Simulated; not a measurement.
**Equation of state of nickel, simple cubic**

All numbers below come from DFT, LDA (PW92), plane waves (420 eV) with PAW, scalar-relativistic. The PAW files were generated under PBE, with cores re-solved for the functional.

The cell is scaled uniformly from the relaxed one, with fractional coordinates and shape fixed. Energies are extrapolated to zero smearing, pressures are those at the given smearing. Magnetic state: ferromagnetic.

| V (Å³/atom) | E − E₀ (meV/atom) | P (GPa) | sphere moment (μB) |
| --- | --- | --- | --- |
| 10.117 | 131.9 | 33.69 | 0.37 |
| 10.577 | 55.4 | 20.13 | 0.41 |
| 11.037 | 13.8 | 9.34 | 0.44 |
| 11.497 | 0.0 | 0.76 | 0.47 |
| 11.957 | 8.4 | -6.06 | 0.49 |
| 12.416 | 34.3 | -11.44 | 0.52 |
| 12.876 | 74.0 | -15.65 | 0.55 |

Task: Fit a third-order Birch-Murnaghan equation.

Result: V₀ = 11.54 Å³/atom, B₀ = 188 GPa, B₀′ = 4.8.

Run times: 7 timed runs behind this (inputs of 2 atoms) took 3.6 to 4.6 s of wall time each (median 3.8 s), on 2 threads (processor not recorded). The program was a development build.
